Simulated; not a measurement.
# H-CC-F chair bilayer (AA) in a perpendicular field, part 2 of 4

Wanted: the out-of-plane response of the H-CC-F chair bilayer (AA). A positive field points along +c.

Plane-wave DFT, PBEsol-D3(BJ), built-in PAW (the session's first sound run).

So far. Step 2 (Relaxing the slab): The lattice constant a goes from 2.508 to 2.545 Å.

In doubt: Bader basins on short bonds can need a finer grid (steps 3, 8), which would bear on Bader charges.

## (3) Atoms held, field 0, start network

A sawtooth potential applies the field, turning back in the middle of the vacuum. With the dipole correction the typed value is the field outside the slab. The induced dipole is small, so the SCF threshold is tight.

The cell differs from the one that the last finished run ended in (c 47.613 → 26.072 Å).

Contents of input.yaml:

```yaml
crystal:
  lattice:
    - [2.5452119208, 0.0, 0.0]
    - [-1.2726059604, 2.2042181815, 0.0]
    - [0.0, 0.0, 26.0723864536]
  atoms:
    - { symbol: F, position: [0.6666666667, 0.3333333333, 0.3451927968] }
    - { symbol: C, position: [0.6666666667, 0.3333333333, 0.3975520952] }
    - { symbol: C, position: [0.3333333333, 0.6666666667, 0.4159753696] }
    - { symbol: H, position: [0.3333333333, 0.6666666667, 0.458384106] }
    - { symbol: F, position: [0.6666666667, 0.3333333333, 0.541424908] }
    - { symbol: C, position: [0.6666666667, 0.3333333333, 0.5941701914] }
    - { symbol: C, position: [0.3333333333, 0.6666666667, 0.6122202966] }
    - { symbol: H, position: [0.3333333333, 0.6666666667, 0.6548072032] }
kpoints:
  mp_grid: { grid: [24, 24, 1] }
  band_path:
    path: [[0, 0, 0], [0.5, 0, 0], [0.33333333, 0.33333333, 0], [0, 0, 0]]
    npoints: 16
hamiltonian:
  xc: pbesol
  dispersion: d3bj
scf:
  occupations: { method: fermi_dirac, width: 0.05 }
  convergence: { dr2_threshold: 1.0e-10 }
efield:
  axis: 3
  dipole_correction: true
  ramp_position: 0.97
  ramp_width: 0.06
  amplitude: 0
output:
  dos: { projected: true, e_range: [-6, 5] }
  bader: true
  write_potential: true
  write_density: true
  volumetric_format: npy
  elf: true
```

Run with:

```sh
dft run input.yaml --threads 4 --pin off --max-ram 6144MiB --backend cpu --events-out ev --progress --plain --runs-dir out
```

Numbers of over 12 decimals in the logs are rounded to 6 here.

The log of the run:

```text
[...]
Crystal: 8 atoms, lattice volume = 146.271 Å³
Basis set: ecut = 420 eV, 2901 PW (Γ)
Bands: 24, of which v1, the nominal top of the filled ones, is band 16 counted from 1 (15 counted from 0)
Symmetry: 6 space group operations
[...]
k-points: 61 of 576 (time reversal used)
[...]
SCF iter   1: F=—  HF=-2618.011379 eV  |F-HF|=—  |Δ(HF+E_count)|=         —  Δρ=6.72e-3  dr2=2.95e-1  ethr=1.77e-3  p=0.132 e·Å  D=1.63e-1 V/Å  ΔV_dip=-4.25 eV  dr2_dipole=1.24e-1  V_vac-E_F(+/−)=2.18/6.42 eV  ⟨swp⟩=7.6  Hψ=8516  notcnv=0  defer=19
efield: sawtooth ramp at fractional position 0.9700 (set: `efield.ramp_position`, or a place that a band, a saddle search or an elastic batch's reference lends), width 0.0600; the density the first Hamiltonian is built on has a dipole p = 0.132 e·Å; the dipole correction subtracts the counter field D = 1.63e-1 V/Å, which shifts the + side's vacuum level by -4.25 eV against the − side's; the planar-averaged density in the ramp window peaks in size at 3.1e-5 e/Å³
[...]
SCF iter   2: F=—  HF=-2619.458988 eV  |F-HF|=—  |Δ(HF+E_count)|=    1.45e0  Δρ=5.54e-2  dr2=7.15e1  ethr=9.23e-4  p=0.355 e·Å  D=4.40e-1 V/Å  ΔV_dip=-11.46 eV  dr2_dipole=5.77e1  V_vac-E_F(+/−)=-1.59/9.87 eV  ⟨swp⟩=3.6  Hψ=3251  notcnv=0  defer=186  recentre
[...]
SCF iter  21: F=-2617.905957 eV  HF=-2617.905957 eV  |F-HF|=3.64e-12  |Δ(HF+E_count)|=  1.07e-10  Δρ=9.66e-8  dr2=3.70e-11  ethr=1.00e-12  p=0.200 e·Å  D=2.48e-1 V/Å  ΔV_dip=-6.45 eV  dr2_dipole=1.46e-11  V_vac-E_F(+/−)=1.85/8.30 eV  ⟨swp⟩=15.8  Hψ=6227  notcnv=0
SCF 1 converged in 21 iterations: F = -2617.905957 eV  dr2 = 3.70e-11
[...]
NSCF: frozen V_eff on 49 k-points
efield: sawtooth ramp at fractional position 0.9700 (kept from the solve that this one continues, or follows in the run), width 0.0600; the density the first Hamiltonian is built on has a dipole p = 0.200 e·Å; the dipole correction subtracts the counter field D = 2.48e-1 V/Å, which shifts the + side's vacuum level by -6.45 eV against the − side's; the planar-averaged density in the ramp window peaks in size at 1.4e-5 e/Å³
[...]
SCF converged after 21 iterations
Free energy (F): -2617.905957 eV
[...]
Internal energy: -2617.901902 eV  (E = F + TS)
E sigma→0 (E₀):  -2617.903930 eV
Entropy (-TS):   -0.004055 eV (-0.507 meV/atom)
Fermi energy:    -0.505226 eV
Dipole field:    D = 0.247520 V/Å  (p = 0.200082 e·Å, saw-weighted, corrected)
Work function:   Φ+ = 1.8482 eV   Φ− = 8.3016 eV
Levels:          The Fermi level and band energies are counted from a zero that moves with the ramp; work functions are not
[...]
--- Band table (eV; the first three rows and the last of 61) ---
  k-point 0: bands = [... 12 lower, -3.6405, -3.6405, -0.6423, -0.4087, -0.4087, 1.0814, 2.3345, 3.6547, ... 4 higher]
  k-point 1: bands = [... 12 lower, -3.7138, -3.6752, -0.5861, -0.5575, -0.4652, 1.1407, 2.3974, 3.6943, ... 4 higher]
  k-point 2: bands = [... 12 lower, -3.8694, -3.7770, -0.9523, -0.6186, -0.4239, 1.3120, 2.5724, 3.7832, ... 4 higher]
  k-point 60: bands = [... 12 lower, -6.4660, -6.1572, -4.0056, -2.9765, 4.3561, 4.8564, 6.8182, 7.7949, ... 4 higher]
--- Bader charges: 8 sites ---
  site symbol  charge [e]  shift [e]
     0      F     -0.6008     0.0039
     1      C      0.6218     0.0053
     2      C     -0.0377     0.0069
     3      H      0.0540     0.0083
     4      F     -0.6204     0.0038
     5      C      0.6025     0.0055
     6      C     -0.0349     0.0064
     7      H      0.0155     0.0081
  estimated error of the sums over rays = 6.0e-4 e
```

Run time: 30 s. Hardware: 4 threads of Arm Neoverse V2, shared host; peak memory 0.54 GiB.

This step gave:

| Item | Value |
| --- | --- |
| work function, upper face | 1.848 eV |
| work function, lower face | 8.302 eV |
| dipole along the normal | 0.2001 e·Å |
| step between the vacuum levels | -6.453 eV |

Running mean over a fixed 2.8 Å (it still follows the layers) of the planar mean; the ramp of the sawtooth is left out. Electron's electrostatic potential energy less the Fermi level against z:

z (Å), electron's electrostatic potential energy less the Fermi level (eV) and a bar from the least value:
```
        4        8.3 ##############################
        5        8.3 ##############################
        6        8.3 ##############################
        7        8.1 ##############################
        8        4.6 ########################
        9       -0.8 ################
       10       -8.4 ####
       11       -7.5 ######
       12       -2.2 ##############
       13        0.0 #################
       14       -3.2 ############
       15      -11.4 
       16      -10.8 #
       17       -6.4 ########
       18       -0.3 #################
       19        1.3 ###################
       20        1.7 ####################
       21        1.8 ####################
       22        1.8 ####################
       23        1.8 ####################
```

The density of states has structure finer than the step of the table below, so its rows give means over 0.2 eV, whole bins alone (the curve runs from -6 to 1.99 eV). Peaks (eV: height): -5.64: 4.69, -3.13: 9.45, -2.44: 2.53, 0.04: 1.66.

Table of density of states by energy, zero at the Fermi level; means over each step:

| energy (eV) | density of states (states/eV a cell) |
| --- | --- |
| -5.8 | 2.88 |
| -5.6 | 3.94 |
| -5.4 | 3.35 |
| -5.2 | 3.29 |
| -5.0 | 3.46 |
| -4.8 | 3.39 |
| -4.6 | 2.23 |
| -4.4 | 1.90 |
| -4.2 | 1.61 |
| -4.0 | 1.33 |
| -3.8 | 1.12 |
| -3.6 | 0.987 |
| -3.4 | 1.60 |
| -3.2 | 3.32 |
| -3.0 | 2.34 |
| -2.8 | 1.12 |
| -2.6 | 0.714 |
| -2.4 | 1.81 |
| -2.2 | 1.50 |
| -2.0 | 1.37 |
| -1.8 | 1.43 |
| -1.6 | 1.81 |
| -1.4 | 1.16 |
| -1.2 | 0.845 |
| -1.0 | 0.677 |
| -0.8 | 0.561 |
| -0.6 | 0.472 |
| -0.4 | 0.414 |
| -0.2 | 0.401 |
| 0.0 | 0.569 |
| 0.2 | 0.249 |
| 0.4 | 0.254 |
| 0.6 | 0.257 |
| 0.8 | 0.267 |
| 1.0 | 0.267 |
| 1.2 | 0.274 |
| 1.4 | 0.275 |
| 1.6 | 0.392 |
| 1.8 | 0.507 |

Projected DOS per atom over height of the atomic layer and energy from the Fermi level. Layers: F C C H F C C H from below.

Values in states/eV, 22 rows by 8 columns, each cell a mean:
```
0.00 0.00 0.00 0.00 0.01 0.02 0.05 0.10
0.00 0.00 0.00 0.00 0.01 0.01 0.04 0.09
0.00 0.00 0.00 0.00 0.01 0.01 0.04 0.08
0.00 0.00 0.00 0.00 0.01 0.01 0.03 0.08
0.00 0.00 0.00 0.00 0.01 0.01 0.03 0.08
0.08 0.06 0.10 0.00 0.01 0.00 0.02 0.06
0.16 0.08 0.15 0.00 0.00 0.00 0.00 0.01
0.25 0.09 0.18 0.00 0.00 0.00 0.00 0.00
0.43 0.10 0.22 0.00 0.00 0.00 0.00 0.00
0.90 0.14 0.32 0.00 0.00 0.00 0.00 0.00
1.05 0.10 0.30 0.01 0.00 0.00 0.00 0.00
1.12 0.07 0.28 0.05 0.00 0.00 0.00 0.00
0.82 0.05 0.21 0.07 0.00 0.00 0.00 0.00
1.22 0.08 0.35 0.16 0.00 0.00 0.00 0.00
1.38 0.18 0.36 0.13 0.09 0.07 0.10 0.00
0.35 0.18 0.11 0.01 0.16 0.09 0.15 0.00
0.32 0.24 0.20 0.05 0.26 0.10 0.18 0.00
0.37 0.29 0.33 0.10 0.43 0.11 0.22 0.00
0.55 0.34 0.48 0.15 0.93 0.14 0.33 0.00
0.71 0.47 0.59 0.14 1.04 0.10 0.29 0.01
0.81 0.39 0.59 0.16 1.19 0.08 0.30 0.07
0.75 0.36 0.52 0.14 0.73 0.05 0.19 0.06
```
Columns: height of the atomic layer (Å) from 9 to 17.1 (not evenly spaced); rows upwards: energy from the Fermi level (eV) from -5.96 to 1.96.

Electronic bands along the path, in eV, zero at the Fermi level:

| point | band 13 | band 14 | band 15 | band 16 | band 17 | band 18 | band 19 | band 20 |
| --- | --- | --- | --- | --- | --- | --- | --- | --- |
| Γ | -3.14 | -3.14 | -0.14 | 0.10 | 0.10 | 1.59 | 2.84 | 4.16 |
| halfway | -4.26 | -4.15 | -2.43 | -1.00 | 1.59 | 3.34 | 3.83 | 5.04 |
| M | -5.08 | -4.86 | -3.13 | -1.59 | 3.09 | 3.90 | 6.05 | 6.40 |
| halfway | -5.75 | -5.47 | -3.20 | -2.21 | 3.84 | 5.83 | 6.52 | 7.14 |
| K | -5.96 | -5.65 | -3.50 | -2.47 | 4.86 | 5.36 | 7.32 | 8.30 |
| halfway | -4.94 | -4.41 | -2.49 | -1.67 | 2.17 | 4.12 | 4.51 | 5.64 |
| Γ | -3.14 | -3.14 | -0.14 | 0.10 | 0.10 | 1.59 | 2.84 | 4.16 |

Electrostatic potential energy in the ca plane at fractional y = 0.333, with atoms of F and C within 0.2 Å of it. With pseudopotentials it is smooth inside the atoms' cores, unlike the true potential.

Values in eV, 5 rows by 16 columns, each cell a mean:
```
  5   5   6   6   6   6   5 -23 -22 -14   2   3 -22 -22 -21   0
  5   5   6   6   6   6   2 -44 -41 -26   2   2 -41 -41 -35   0
  5   5   6   6   6   6   5 -21 -20 -13   2   3 -20 -20 -20   0
  5   5   6   6   6   6   6   4  -1  -7   1   3   3  -2  -9  -1
  5   5   6   6   6   6   6   4  -1  -6   1   3   3  -2  -8  -1
```
Columns run along c (16.0 Å, from fractional 0.06 to 0.68 of the cell; values clipped at the 3rd and 97th percentile), rows up along a (2.5 Å). Atoms in or near the plane, at fractional coordinates: F at (0.35, 0.67), C at (0.40, 0.67), F at (0.54, 0.67), C at (0.59, 0.67).

ELF in the ca plane at fractional y = 0.333, with atoms of F and C within 0.2 Å of it. It is the smooth field of the valence electrons, not physical close to the nuclei.

Ten even steps from '0' (0.00) to '9' (0.83), each cell a mean:
```
00000000000015998558972110038995489731110000
00000000000026988853652000059888635620000000
00000000000027976951351000069768602520000000
00000000000026998755762000059987557631000000
00000000000014897458973320037984489742320000
00000000000001232137865663002321278656752000
00000000000000000026756784000000157657873000
00000000000001454138864562003541278755641000
```
Columns run along c (16.0 Å, from fractional 0.13 to 0.74 of the cell), rows up along a (2.5 Å). Atoms in or near the plane, at fractional coordinates: F at (0.35, 0.67), C at (0.40, 0.67), F at (0.54, 0.67), C at (0.59, 0.67).

Valence density in the ca plane at fractional y = 0.333, with atoms of F and C within 0.2 Å of it. It is the smooth field of the valence electrons, not physical close to the nuclei.

Values in units of 1e0 e/Å³, 5 rows by 16 columns, each cell a mean:
```
0.0 0.0 0.0 0.0 0.0 0.0 0.2 3.1 1.1 0.9 0.1 0.1 2.9 1.2 1.1 0.1
0.0 0.0 0.0 0.0 0.0 0.0 0.3 8.0 1.9 1.0 0.1 0.2 7.5 2.3 1.2 0.1
0.0 0.0 0.0 0.0 0.0 0.0 0.2 2.8 1.1 0.9 0.1 0.1 2.6 1.1 1.0 0.1
0.0 0.0 0.0 0.0 0.0 0.0 0.0 0.2 0.4 0.7 0.2 0.0 0.2 0.3 0.7 0.2
0.0 0.0 0.0 0.0 0.0 0.0 0.0 0.2 0.4 0.7 0.2 0.0 0.2 0.3 0.7 0.2
```
Columns run along c (16.0 Å, from fractional 0.06 to 0.68 of the cell), rows up along a (2.5 Å). Atoms in or near the plane, at fractional coordinates: F at (0.35, 0.67), C at (0.40, 0.67), F at (0.54, 0.67), C at (0.59, 0.67).

The work function of the upper face is 1.85 eV.

## (4) Atoms held, field 0.03 V/Å

Changes to input.yaml since step 3:

```diff
@@ -30,6 +30,4 @@
   ramp_width: 0.06
-  amplitude: 0
+  amplitude: 0.03
 output:
-  dos: { projected: true, e_range: [-6, 5] }
-  bader: true
   write_potential: true
@@ -37,2 +35 @@
   volumetric_format: npy
-  elf: true
```

The log of the run:

```text
[...]
Crystal: 8 atoms, lattice volume = 146.271 Å³
Basis set: ecut = 420 eV, 2901 PW (Γ)
Bands: 24, of which v1, the nominal top of the filled ones, is band 16 counted from 1 (15 counted from 0)
Symmetry: 6 space group operations
[...]
k-points: 61 of 576 (time reversal used)
[...]
k-point 0: bands = [... 12 lower, -3.6147, -3.6147, -0.6054, -0.3804, -0.3804, 1.1759, 2.4271, 3.7176, ... 4 higher]
  k-point 1: bands = [... 12 lower, -3.6957, -3.6493, -0.5491, -0.5293, -0.4370, 1.2355, 2.4898, 3.7560, ... 4 higher]
  k-point 2: bands = [... 12 lower, -3.8513, -3.7509, -0.9246, -0.5906, -0.3866, 1.4074, 2.6636, 3.8414, ... 4 higher]
  k-point 60: bands = [... 12 lower, -6.4411, -6.1366, -3.9812, -2.9511, 4.3742, 4.8737, 6.8366, 7.8214, ... 4 higher]
[key lines of the parts left out:]
SCF converged after 24 iterations
Free energy (F): -2617.912125 eV
Fermi energy:    -0.473164 eV
Dipole field:    D = 0.261080 V/Å  (p = 0.211043 e·Å, saw-weighted, corrected)
```

The job ended after 13 s (4 threads; peak memory 0.52 GiB).

The dipole is 0.211 e·Å, 0.0110 e·Å from its value without field.

## (5) Atoms held, field -0.03 V/Å

Changes to input.yaml since step 4:

```diff
@@ -30,3 +30,3 @@
   ramp_width: 0.06
-  amplitude: 0.03
+  amplitude: -0.03
 output:
```

The log of the run:

```text
[...]
Crystal: 8 atoms, lattice volume = 146.271 Å³
Basis set: ecut = 420 eV, 2901 PW (Γ)
Bands: 24, of which v1, the nominal top of the filled ones, is band 16 counted from 1 (15 counted from 0)
Symmetry: 6 space group operations
[...]
k-points: 61 of 576 (time reversal used)
[...]
k-point 0: bands = [... 12 lower, -3.6671, -3.6671, -0.6798, -0.4377, -0.4377, 0.9863, 2.2425, 3.5914, ... 4 higher]
  k-point 1: bands = [... 12 lower, -3.7329, -3.7019, -0.6237, -0.5864, -0.4942, 1.0452, 2.3055, 3.6324, ... 4 higher]
  k-point 2: bands = [... 12 lower, -3.8885, -3.8039, -0.9807, -0.6474, -0.4617, 1.2159, 2.4814, 3.7249, ... 4 higher]
  k-point 60: bands = [... 12 lower, -6.4919, -6.1787, -4.0308, -3.0027, 4.3371, 4.8381, 6.7991, 7.7675, ... 4 higher]
[key lines of the parts left out:]
SCF converged after 27 iterations
Free energy (F): -2617.900120 eV
Fermi energy:    -0.537968 eV
Dipole field:    D = 0.233837 V/Å  (p = 0.189021 e·Å, saw-weighted, corrected)
```

Run time: 14 s. Hardware: 4 threads; peak memory 0.52 GiB; 56 s of CPU time.

The dipole is 0.189 e·Å, -0.0111 e·Å from its value without field.

## (6) Single point, field 0.15 V/Å

Changes to input.yaml since step 5:

```diff
@@ -28,5 +28,5 @@
   dipole_correction: true
-  ramp_position: 0.97
-  ramp_width: 0.06
-  amplitude: -0.03
+  ramp_position: 0.9237
+  ramp_width: 0.1427
+  amplitude: 0.15
 output:
```

The log of the run:

```text
[...]
Crystal: 8 atoms, lattice volume = 146.271 Å³
Basis set: ecut = 420 eV, 2901 PW (Γ)
Bands: 24, of which v1, the nominal top of the filled ones, is band 16 counted from 1 (15 counted from 0)
Symmetry: 6 space group operations
[...]
k-points: 61 of 576 (time reversal used)
[...]
k-point 0: bands = [... 12 lower, -3.5412, -3.5412, -0.4856, -0.2971, -0.2971, 1.5422, 2.8766, 4.0533, ... 4 higher]
  k-point 1: bands = [... 12 lower, -3.6245, -3.5755, -0.4469, -0.4282, -0.3540, 1.6036, 2.9372, 4.0873, ... 4 higher]
  k-point 2: bands = [... 12 lower, -3.8099, -3.6764, -0.8435, -0.5083, -0.2654, 1.7791, 3.0991, 4.1566, ... 4 higher]
  k-point 60: bands = [... 12 lower, -6.3726, -6.0838, -3.9136, -2.8793, 4.4159, 4.9134, 6.8828, 7.8978, ... 4 higher]
[key lines of the parts left out:]
SCF converged after 24 iterations
Free energy (F): -2617.940023 eV
Fermi energy:    -0.373648 eV
Dipole field:    D = 0.313873 V/Å  (p = 0.253718 e·Å, saw-weighted, corrected)
```

It took 12 s on 4 threads; peak memory 0.52 GiB; 48 s of CPU time.

The dipole is 0.254 e·Å, 0.0536 e·Å from its value without field.

## (7) Atoms held, field 0.25 V/Å

Changes to input.yaml since step 6:

```diff
@@ -30,3 +30,3 @@
   ramp_width: 0.1427
-  amplitude: 0.15
+  amplitude: 0.25
 output:
```

The log of the run:

```text
[...]
Crystal: 8 atoms, lattice volume = 146.271 Å³
Basis set: ecut = 420 eV, 2901 PW (Γ)
Bands: 24, of which v1, the nominal top of the filled ones, is band 16 counted from 1 (15 counted from 0)
Symmetry: 6 space group operations
[...]
k-points: 61 of 576 (time reversal used)
[...]
k-point 0: bands = [... 12 lower, -3.4673, -3.4673, -0.3706, -0.2147, -0.2147, 1.8234, 3.1367, 4.2096, ... 4 higher]
  k-point 1: bands = [... 12 lower, -3.5502, -3.5014, -0.3649, -0.3129, -0.2718, 1.8860, 3.1945, 4.2456, ... 4 higher]
  k-point 2: bands = [... 12 lower, -3.7608, -3.6017, -0.7630, -0.4269, -0.1490, 2.0635, 3.3447, 4.3154, ... 4 higher]
  k-point 60: bands = [... 12 lower, -6.3033, -6.0244, -3.8445, -2.8067, 4.4663, 4.9633, 6.9414, 7.9747, ... 4 higher]
[key lines of the parts left out:]
SCF converged after 22 iterations
Free energy (F): -2617.967110 eV
Fermi energy:    -0.276651 eV
Dipole field:    D = 0.356055 V/Å  (p = 0.287816 e·Å, saw-weighted, corrected)
```

Wall time 12 s (4 threads); peak memory 0.52 GiB; 47 s of CPU time.

The dipole is 0.288 e·Å, 0.0877 e·Å from its value without field.

## (8) Single point, field -0.25 V/Å

Changes to input.yaml since step 7:

```diff
@@ -30,4 +30,6 @@
   ramp_width: 0.1427
-  amplitude: 0.25
+  amplitude: -0.25
 output:
+  dos: { projected: true, e_range: [-6, 5] }
+  bader: true
   write_potential: true
@@ -35 +37,2 @@
   volumetric_format: npy
+  elf: true
```

The log of the run:

```text
[...]
Crystal: 8 atoms, lattice volume = 146.271 Å³
Basis set: ecut = 420 eV, 2901 PW (Γ)
Bands: 24, of which v1, the nominal top of the filled ones, is band 16 counted from 1 (15 counted from 0)
Symmetry: 6 space group operations
[...]
k-points: 61 of 576 (time reversal used)
[...]
--- Bader charges: 8 sites ---
  site symbol  charge [e]  shift [e]
     0      F     -0.5946     0.0039
     1      C      0.6231     0.0053
     2      C     -0.0378     0.0070
     3      H      0.0555     0.0083
     4      F     -0.6212     0.0038
     5      C      0.6019     0.0055
     6      C     -0.0352     0.0065
     7      H      0.0082     0.0081
  estimated error of the sums over rays = 6.8e-4 e
[key lines of the parts left out:]
SCF converged after 30 iterations
Free energy (F): -2617.867613 eV
Fermi energy:    -0.841886 eV
Dipole field:    D = 0.130046 V/Å  (p = 0.105122 e·Å, saw-weighted, corrected)
```

It took 33 s on 4 threads; peak memory 0.53 GiB.

The dipole is 0.105 e·Å, -0.0950 e·Å from its value without field.

(Part 2 of 4 ends here.)

[Logs are printed without paths, hosts, clocks, repeated set-up lines and the standing remarks that a program may print on its own settings, such as how far it seeks lower states.]

[Hosts, paths, dates, database ids (printed as entryN), source tags and the programs' standing remarks are cut or masked in the printed files.]

[Maps of the electrostatic potential energy from the program leave out the sawtooth potential of an applied field or a dipole correction, so their vacuum need not be flat; planar profiles and work functions include it.]

[The density of states shown here was stored with 400 of the rows of the run's finer table, so its peaks can read low, often by over a quarter, or be missed, and its means over a window can be off by a tenth or more.]
